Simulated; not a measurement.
An input:

```yaml
crystal:
  lattice:
    - [2.2672584678, 1.3090022867, 4.1166686356]
    - [-2.2672584678, 1.3090022867, 4.1166686356]
    - [0.0, -2.6180045734, 4.1166686356]
  atoms:
    - { symbol: Bi, position: [0.2317091241, 0.2317091241, 0.2317091241] }
    - { symbol: Bi, position: [0.7682908759, 0.7682908759, 0.7682908759] }
hamiltonian:
  xc: r2scan
  pseudopotentials:
    kind: paw
    paw:
      Bi: "pseudopotentials/Bi.paw"
basis:
  ecutwfc: 500
  fft_grid_basis: typed
kpoints:
  mp_grid: { grid: [14, 14, 14], shift: [0, 0, 0] }
magnetization:
  spin_polarized: false
scf:
  occupations: { method: fermi_dirac, width: 0.1 }
```

Terminal output

```
Engine: dft, x86_64-unknown-linux-gnu
Pseudopotentials: kind: paw
Pseudopotential: Bi, paw, valence charge 15, recommended cutoff 500 eV (meta_gga) 
Functional definition: r2SCAN
  parameter k0 = 0.174
  parameter k1 = 0.065
  parameter a1 = 4.9479
  exchange = r2scan_x(k0 = k0, k1 = k1, a1 = a1)
  correlation = r2scan_c
Crystal: 2 atoms, lattice volume = 73.306 Å³
Basis set: ecut = 500 eV, 1857 PW (Γ), exchange–correlation on 144×144×144 points (64 copies of the dense FFT grid, shifted against one another)
Bands: 19, of which v1, the nominal top of the filled ones, is band 15 counted from 1 (14 counted from 0)
Symmetry: 12 space group operations
Space group: R-3m (ITA 166), of the structure as read, at distance tolerance 4.2e-5 Å
k-points: 288 of 2744
Non-local potential: Bi, projectors of the file, l = 0: 2, l = 1: 2, l = 2: 2, l = 3: 2
PAW form: soft (Blöchl's): semilocal exchange-correlation on the pseudo side does not see the compensation charge
PAW frozen core: Bi, regenerated for the run's functional (the file was generated under x = pbe(κ = 0.804, μ = 0.2195149727645171), c = pbe(β = 0.06672455060314922))
PAW one-centre angular grid: Bi, 590 points (default); XC on 160 Gauss nodes
Initial density: superposition of atomic densities (neutral atoms: chi_scale 0, normalization atom), corrected by the library's trained network
Initial wavefunctions: pseudopotential atomic-orbital guess
Functional: x = r2scan, c = r2scan; τ floored in thin density (d = 2e-4 eV/Å³)
SCF iter   1: F=—  HF=-24822.107347 eV  |F-HF|=—  |Δ(HF+E_count)|=         —  Δρ=3.44e-3  dr2=6.02e-3  dr2_τ=1.91e-3  ethr=1.77e-3  ⟨swp⟩=6.2  Hψ=26063  notcnv=0
SCF iter   2: F=—  HF=-24822.114631 eV  |F-HF|=—  |Δ(HF+E_count)|=   7.28e-3  Δρ=2.12e-3  dr2=2.22e-3  dr2_τ=8.47e-5  ethr=2.01e-5  ⟨swp⟩=2.9  Hψ=13170  notcnv=0
SCF iter   3: F=—  HF=-24822.115963 eV  |F-HF|=—  |Δ(HF+E_count)|=   1.33e-3  Δρ=4.35e-4  dr2=1.60e-4  dr2_τ=3.78e-6  ethr=7.39e-6  ⟨swp⟩=2.0  Hψ=8857  notcnv=0
SCF iter   4: F=—  HF=-24822.116052 eV  |F-HF|=—  |Δ(HF+E_count)|=   8.91e-5  Δρ=1.38e-4  dr2=2.52e-5  dr2_τ=3.50e-7  ethr=5.32e-7  ⟨swp⟩=2.0  Hψ=6916  notcnv=0
SCF iter   5: F=—  HF=-24822.116060 eV  |F-HF|=—  |Δ(HF+E_count)|=   7.42e-6  Δρ=3.33e-5  dr2=2.21e-6  dr2_τ=2.29e-8  ethr=8.40e-8  ⟨swp⟩=2.0  Hψ=6916  notcnv=0
SCF iter   6: F=—  HF=-24822.116059 eV  |F-HF|=—  |Δ(HF+E_count)|=   4.43e-7  Δρ=1.20e-5  dr2=1.34e-7  dr2_τ=5.58e-9  ethr=7.37e-9  ⟨swp⟩=2.0  Hψ=6917  notcnv=0
SCF iter   7: F=-24822.116059 eV  HF=-24822.116059 eV  |F-HF|=9.17e-10  |Δ(HF+E_count)|=   5.27e-8  Δρ=3.57e-6  dr2=1.79e-8  dr2_τ=1.10e-10  ethr=3.33e-10  ⟨swp⟩=2.9  Hψ=11385  notcnv=0
SCF 1 converged in 7 iterations: F = -24822.116059 eV  dr2 = 1.79e-8
SCF converged after 7 iterations
Free energy (F): -24822.116059 eV
Harris-Foulkes:  -24822.116059 eV  (|F-HF|=9.17e-10)
Internal energy: -24822.108083 eV  (E = F + TS)
E sigma→0 (E₀):  -24822.112071 eV
Entropy (-TS):   -0.007976 eV (-3.988 meV/atom)
Fermi energy:    9.195128 eV
--- Per-component energies (eV) ---
  E_band       = -254.328694
  E_kinetic    = 602.221914
  E_local      = -3190.025760  (includes V_loc(G=0)·N_el)
  E_nonlocal   = 1121.557665
  E_hartree    = 1046.988749
  E_xc         = -280.568223
  E_vxc        = -311.531771  (∫ρ·V_xc dr)
  E_paw        = -21377.904494  (= ΣΔE_a)
  E_vpaw       = -592.241944  (= ΣTr[D̂ρ^β])
  E_aug_tail   = -0.000561  (compensation charges beyond the density's cutoff)
  E_vtau       = 21.714266  (kinetic-family band-sum trace: ∫τ·v_τ [+ j·A + Jᵃ·Aᵃ] dr)
  E_ewald      = -2746.128468
  E_core_change = 1.751094  (= ΣΔE_core)
  E_smearing   = -0.007976  (= −TS)
  E_closure    = -0.000000  (closes the sum)
  Σ components = -24822.116059   (vs F -24822.116059, Δ=0.00e0)
```

The run behind this (2 atoms in its input) took 51 s on one thread (processor not recorded). The program was a development build.
